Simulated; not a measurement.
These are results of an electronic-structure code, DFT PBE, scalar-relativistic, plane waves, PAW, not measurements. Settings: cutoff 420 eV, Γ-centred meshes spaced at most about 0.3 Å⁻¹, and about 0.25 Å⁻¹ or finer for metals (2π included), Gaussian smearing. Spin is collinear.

Each guess is relaxed in cell and atoms at zero pressure, on a coarse mesh first where it starts far from rest and then on a converged one. The steps can't lower the symmetry of the start, but it can rise. Energies are static (0 K, no zero-point motion).

Two unrelaxed guesses for Ni₂Cl:

A. (collinear spin from parallel moments)

```xyz
3
Lattice="4.1388 0.0000 0.0000 -2.0694 3.5843 0.0000 0.0000 0.0000 3.6255" Properties=species:S:1:pos:R:3 pbc="T T T"
Ni    0.0000    2.3895    1.8127
Ni    2.0694    1.1948    1.8127
Cl    0.0000    0.0000    0.0000
```

B. (collinear spin from parallel moments)

```xyz
6
Lattice="0.0000 3.6782 3.6782 3.6782 0.0000 3.6782 3.6782 3.6782 0.0000" Properties=species:S:1:pos:R:3 pbc="T T T"
Ni    0.9196    0.9196    0.9196
Ni    0.9196    2.7587    2.7587
Ni    2.7587    2.7587    0.9196
Ni    2.7587    0.9196    2.7587
Cl    3.6782    3.6782    3.6782
Cl    5.5173    5.5173    5.5173
```

Task: Do they relax into the same structure? If not, which is lower?

Result: No. B ends lower, by 54 meV/atom. A: P6/mmm at 17.9 Å³/atom → P6/mmm at 14.3 Å³/atom; B: Fd-3m at 16.6 Å³/atom → Fd-3m at 14.6 Å³/atom. Counting Cl atoms around Ni (those within 1.25 times the shortest such distance or 1.15 times the sum of covalent radii; the shortest distance is added where it is long for a bond), the end of A has Ni 6 from 2.8 Å and the end of B has Ni 6 from 2.9 Å. End of A. Conventional cell: a = 4.112 Å, c = 2.932 Å. Ni has 3 Ni at 2.37 Å, 6 Cl at 2.79 Å and 2 Ni at 2.93 Å; Cl has 12 Ni at 2.79 Å and 2 Cl at 2.93 Å. End of B. Conventional cell: a = 7.045 Å. Ni has 6 Ni at 2.49 Å and 6 Cl at 2.92 Å; around Cl lie 12 Ni at 2.92 Å and 4 Cl at 3.05 Å.

Ends held by symmetry can be saddle points. Neither end is the lowest form computed: that has space group P4/nmm (No. 129) and lies 0.51 eV/atom below the better end. Even the lowest of the cells shown lies +0.68 eV/atom against the elements. No Hubbard U is applied to the 3d shell of Ni. The magnetic state reached may not be the lowest. Some structure types and database cells were kept out of the candidates from the start, so a known form may be missing.
